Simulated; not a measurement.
The system is HfGe.

```
CELL_PARAMETERS angstrom
3.59577 0.00000 0.00000
0.00000 3.59577 0.00000
0.00000 0.00000 3.59577
ATOMIC_POSITIONS crystal
Hf 0.00000 0.00000 0.00000
Ge 0.50000 0.50000 0.50000
```

The cell was built by a generator and needn't be a form met in nature.

```yaml
Program: an electronic-structure code
Task: relaxation of cell and atoms
Functional: PBE0
Potentials_or_basis: built-in PAW
Cutoff: "420 eV (not typed: the program's choice for these potentials)"
k_mesh: 4 × 4 × 4
Occupations: fermi-dirac, width 0.05 eV
Spin: no spin polarisation
```

At the start: volume 23.25 Å³/atom.

**Question.** How do energy, volume and symmetry change on relaxing?

**Answer.** It ends after 6 steps and the volume is 18.99 Å³/atom (-18.3 %); space group Pm-3m (No. 221, to 0.05 Å).

Step by step:
```tsv
step	energy change (eV)	largest force (eV/Å)	volume (Å³)
1	0.0000	0.0000	46.49
2	-0.4941	0.0000	40.02
3	-0.5282	0.0000	37.16
4	-0.5347	0.0000	38.03
5	-0.5348	0.0000	37.97
6	-0.5322	0.0000	37.97
```

Final structure:
```xyz
2
Lattice="3.3611 0.0000 0.0000 0.0000 3.3611 0.0000 0.0000 0.0000 3.3611" Properties=species:S:1:pos:R:3 pbc="T T T"
Hf    0.0000    0.0000    0.0000
Ge    1.6806    1.6806    1.6806
```

Caveat: the k mesh is coarse (spacing up to 0.44 Å⁻¹), so the values aren't converged, least of all with exact exchange; the volume moved by over 15 %; the plane-wave basis is chosen anew once the cell has moved, so the energies of steps on either side of that aren't comparable; the PAW data sets come from PBE, with cores solved anew for the run's functional, which leaves a small shift of forces and pressure.

Run time: the PBE0 cell relaxation behind this (2 atoms in its input) took 69 s on one NVIDIA H100 GPU, with 2 threads of AMD EPYC 7R13 (Zen 3). The host was shared, and the program was a development build.
